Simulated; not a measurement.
A crystal relaxed with r2SCAN in a plane-wave code has space group I-42m (No. 121) and a = 6.145 Å, c = 12.289 Å.

```json
{"atom": "Al", "site": "2a", "x": "0.0000", "y": "0.0000", "z": "0.0000"}
{"atom": "Xx", "site": "8i", "x": "0.2511", "y": "0.2511", "z": "0.1253"}
{"atom": "Ga", "site": "4d", "x": "0.0000", "y": "0.5000", "z": "0.2500"}
{"atom": "Ga", "site": "2b", "x": "0.5000", "y": "0.5000", "z": "0.0000"}
```

r2SCAN gives an indirect gap of 0.71 eV, from Γ to X; the least direct gap is 0.74 eV at Γ. The lowest empty level at Γ lies only 30 meV higher, so the place of the conduction bottom isn't settled. With HSE06 the valence top lies at Γ and the conduction bottom at X, 1.03 eV higher; the smallest vertical gap, at Γ, is 1.06 eV. The lowest empty level at Γ lies only 33 meV higher, so the place of the conduction bottom isn't settled. The PBE gap is direct at Γ: 0.31 eV. Meshes: r2SCAN 6×6×6, HSE06 4×4×4, PBE 6×6×6.

Q: Which element is Xx?
A. V
B. Ta
C. Bi
D. Sb

A: D. Xx is Sb: AlGa3Sb4 as one 8-atom ordering (I-42m) on the zincblende lattice. Al has 4 Sb at 2.67 Å; Sb has 3 Ga at 2.66 Å and 1 Al at 2.67 Å; Ga has 4 Sb at 2.66 Å.

(Calculated; spin-unpolarised; the phase may be known or hypothetical.)

Spin-orbit coupling is left out, which matters wherever the heavy atoms make up the band edges.

Time and hardware: 6 timed runs behind this (inputs of 8 atoms) took 11 s to 2.7 min of wall time each (median 38 s), on 4 threads of Intel Xeon 6975P-C (Granite Rapids). Among them: PBE band structure, 11 s; r2SCAN single point, 12 s; PBE relaxation, 25 s; r2SCAN relaxation, 51 s; HSE06 single point, 2.6 min. Each time covers all that its run computed. The hosts were shared, so the times are rough. The program was a development build.
